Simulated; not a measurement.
# ThAs (element-swapped structure): how the settings move a single-point run

Question: which choices in the input matter for ThAs (element-swapped structure)?

Method: reference: DFT PBE, plane waves, PAW, scalar-relativistic, no spin polarisation.

## 1. The structure to begin with

It takes space group Fm-3m (No. 225, cubic). The conventional cell has a = 5.976 Å, b = 5.976 Å, c = 5.976 Å, α = 90.00°, β = 90.00°, γ = 90.00°. Around Th (site symmetry m-3m) lie 6 As at 2.99 Å. As (site symmetry m-3m) has 6 Th at 2.99 Å as nearest neighbours.

Coordinates:

```
CELL_PARAMETERS angstrom
0.00000 2.98814 2.98814
2.98814 0.00000 2.98814
2.98814 2.98814 0.00000
ATOMIC_POSITIONS crystal
Th 0.50000 0.50000 0.50000
As 0.00000 0.00000 0.00000
```

## 2. Reference

input.yaml reads:

```yaml
crystal:
  lattice:
    - [0.0, 2.988145, 2.988145]
    - [2.988145, 0.0, 2.988145]
    - [2.988145, 2.988145, 0.0]
  atoms:
    - { symbol: Th, position: [0.5, 0.5, 0.5] }
    - { symbol: As, position: [0.0, 0.0, 0.0] }
  symmetry: { tolerance: 0.0003 }
kpoints:
  mp_grid: { grid: [5, 5, 5], shift: [0, 0, 0] }
magnetization:
  spin_polarized: false
scf:
  occupations: { method: fermi_dirac }
hamiltonian:
  pseudopotentials: { kind: paw }
  xc: pbe
basis:
  ecutwfc: 420
output:
  forces: true
  stress: true
  eigenvalues: true
  write_density: true
  write_potential: true
  elf: true
  volumetric_format: npy
```

On the command line:

```
$ dft run input.yaml --threads 1 --pin off --max-ram 2560MiB --backend cpu --events-out ev --progress --plain --runs-dir out
```

## 3. Variant: mp_grid.grid [6, 6, 6]

input.yaml, as its differences from that of step 2:

```diff
@@ -10,3 +10,3 @@
 kpoints:
-  mp_grid: { grid: [5, 5, 5], shift: [0, 0, 0] }
+  mp_grid: { grid: [6, 6, 6], shift: [0, 0, 0] }
 magnetization:
```

## 4. Changed: symmetry.detect false, dr2_threshold 1.0e-08, xc lda, tolerance left out

input.yaml, as its differences from that of step 2:

```diff
@@ -8,3 +8,3 @@
     - { symbol: As, position: [0.0, 0.0, 0.0] }
-  symmetry: { tolerance: 0.0003 }
+  symmetry: { detect: false }
 kpoints:
@@ -15,5 +15,6 @@
   occupations: { method: fermi_dirac }
+  convergence: { dr2_threshold: 1.0e-08 }
 hamiltonian:
   pseudopotentials: { kind: paw }
-  xc: pbe
+  xc: lda
 basis:
@@ -24,5 +25 @@
   eigenvalues: true
-  write_density: true
-  write_potential: true
-  elf: true
-  volumetric_format: npy
```

## 5. Changing settings: ecutwfc 600 eV

input.yaml, as its differences from that of step 2:

```diff
@@ -19,3 +19,3 @@
 basis:
-  ecutwfc: 420
+  ecutwfc: "600 eV"
 output:
@@ -24,5 +24 @@
   eigenvalues: true
-  write_density: true
-  write_potential: true
-  elf: true
-  volumetric_format: npy
```

## 6. Changed: pseudopotentials.kind nc, pseudopotentials.accuracy standard, hubbard.sites [{species: Th, l: f, u_eff: 4.0}], hubbard.double_counting amf

input.yaml, as its differences from that of step 2:

```diff
@@ -16,4 +16,5 @@
 hamiltonian:
-  pseudopotentials: { kind: paw }
+  pseudopotentials: { kind: nc, accuracy: standard }
   xc: pbe
+  hubbard: { sites: [{ species: Th, l: f, u_eff: 4.0 }], double_counting: amf }
 basis:
@@ -24,5 +25 @@
   eigenvalues: true
-  write_density: true
-  write_potential: true
-  elf: true
-  volumetric_format: npy
```

**Question.** What will these runs give? Wanted: for each run, ending; energy change; pressure; gap; force.

As calculated:

```tsv
run	ending	energy change	pressure (GPa)	gap (eV)	force (eV/Å)	cycles	time
reference	converged	0	1.7	0.00	0.00	6	1.3 s
1: mp_grid.grid [6, 6, 6]	converged	+10.2 meV/atom	1.9	0.00	0.00	6	1.7 s
2: symmetry.detect false, dr2_threshold 1.0e-08, xc lda, tolerance left out	converged	not comparable	-3.5	0.00	0.00	7	6.6 s
3: ecutwfc 600 eV	converged	-0.9 meV/atom	1.7	0.00	0.00	6	1.5 s
4: pseudopotentials.kind nc, pseudopotentials.accuracy standard, hubbard.sites [{species: Th, l: f, u_eff: 4.0}], hubbard.double_counting amf	converged	not comparable	-5.2	0.00	0.00	8	1.1 s
```

Times don't compare one to one where runs were asked for different outputs or read a saved state (see the inputs); cycles may leave out searches for a lower state.

Residual by cycle in the longest SCF loop of each run; runs are numbered as in the table. The quantity is the density residual dr2, in eV.

```tsv
cycle	reference	run 1	run 2	run 3	run 4
1	3.7e-4	4.5e-4	0.00507	3.6e-4	65.6
2	1.3e-4	1.9e-4	0.00165	1.3e-4	16.7
3	1.1e-5	3.2e-5	3.4e-5	1.2e-5	0.0547
4	3.3e-6	4.9e-6	2.3e-6	3.4e-6	0.00342
5	3.5e-7	2.9e-7	9.0e-7	4.0e-7	1.0e-4
6	2.2e-8	2.3e-8	9.3e-8	2.0e-8	7.8e-6
7	-	-	3.9e-9	-	3.4e-7
8	-	-	-	-	1.9e-8
```

What this shows: Of the converged runs whose energies compare with the reference's, «mp_grid.grid [6, 6, 6]» moves the energy most (+10.2 meV/atom) and «ecutwfc 600 eV» least (-0.9 meV/atom). Run 4 ran under the cutoff that the potentials recommend, as the log warns, so basis error is mixed into its values, and swamps them where the cutoff is far short. A changed U is a change of model: its shifts are not errors of convergence.

The reference is no final answer either: it is run without spin, though an odd electron count or open d shells could carry moments; its mesh is coarse for a cell with so small a gap or none; the structure is made up and not relaxed.

Time and hardware: 5 timed runs behind this (inputs of 2 atoms) needed 1.1 to 6.6 s of wall time each (median 1.5 s), on one thread of Arm Neoverse V1. The hosts were shared with other jobs. The program was a development build.
